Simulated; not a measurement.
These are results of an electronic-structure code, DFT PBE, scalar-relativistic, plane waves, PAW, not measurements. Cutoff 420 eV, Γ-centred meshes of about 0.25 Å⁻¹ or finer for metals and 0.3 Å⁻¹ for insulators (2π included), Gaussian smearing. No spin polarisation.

All energies are static (0 K, no zero-point motion).

Two relaxed structures of ZnCdTeS₄:

A.

```cif
data_structure
_symmetry_space_group_name_H-M 'P3m1'
_symmetry_Int_Tables_number 156
_cell_length_a 3.9573
_cell_length_b 3.9573
_cell_length_c 11.7851
_cell_angle_alpha 90.000
_cell_angle_beta 90.000
_cell_angle_gamma 120.000
_cell_volume 159.83
loop_
_atom_site_label
_atom_site_type_symbol
_atom_site_symmetry_multiplicity
_atom_site_Wyckoff_symbol
_atom_site_fract_x
_atom_site_fract_y
_atom_site_fract_z
_atom_site_occupancy
Zn1 Zn 1 b 0.33333 0.66667 0.04887 1
Cd1 Cd 1 c 0.66667 0.33333 0.33879 1
Te1 Te 1 b 0.33333 0.66667 0.65673 1
S1 S 1 c 0.66667 0.33333 0.77985 1
S2 S 1 b 0.33333 0.66667 0.25638 1
S3 S 1 a 0.00000 0.00000 0.99454 1
S4 S 1 a 0.00000 0.00000 0.52184 1
```

B.

```cif
data_structure
_symmetry_space_group_name_H-M 'Imma'
_symmetry_Int_Tables_number 74
_cell_length_a 7.6237
_cell_length_b 7.6694
_cell_length_c 11.0472
_cell_angle_alpha 90.000
_cell_angle_beta 90.000
_cell_angle_gamma 90.000
_cell_volume 645.93
loop_
_atom_site_label
_atom_site_type_symbol
_atom_site_symmetry_multiplicity
_atom_site_Wyckoff_symbol
_atom_site_fract_x
_atom_site_fract_y
_atom_site_fract_z
_atom_site_occupancy
Zn1 Zn 4 e 0.00000 0.75000 0.64769 1
Cd1 Cd 4 d 0.25000 0.25000 0.75000 1
Te1 Te 4 a 0.00000 0.00000 0.00000 1
S1 S 8 h 0.00000 0.00921 0.75789 1
S2 S 8 i 0.25187 0.75000 0.99810 1
```

Question: Which is lower in energy, and by how much?

Answer: B is lower, by 38 meV/atom. A has space group P3m1 (No. 156), 22.8 Å³/atom and no gap on its mesh; B has space group Imma (No. 74), 23.1 Å³/atom and a gap of 0.65 eV. Counting S atoms around Cd, Te and Zn (those within 1.25 times the shortest such distance or 1.15 times the sum of covalent radii, 1.27 where that leaves under three), A has Zn 4, Cd 3, Te 6 and B has Zn 4, Cd 6, Te 6. Both come from trial cells of a structure search.

Weakly bound directions are ill-defined at this level, which has no dispersion term (P3m1), and this can change margins and order among such cells. Spin–orbit coupling, which can matter for Te, is left out. Kohn–Sham gaps at this level usually fall short of measured ones. The missing spin–orbit coupling can work the other way here. The zero gap of P3m1 may come from the functional, which often closes small gaps. With atoms moved at random, A (by 22 meV/atom) fell into a lower structure. B had no clear such test and can be a saddle point.

Of two of the runs behind this (PBE cell relaxation; inputs of 7 to 14 atoms), the shorter took 6.8 min of wall time and the longer 7.8 min, on one thread of Arm Neoverse V2. Launch command: `dft run input.yaml --threads 1 --pin off --max-ram 2560MiB --backend cpu --events-out ev --progress --plain --runs-dir out`. The hosts were shared with other jobs. The program was a development build.
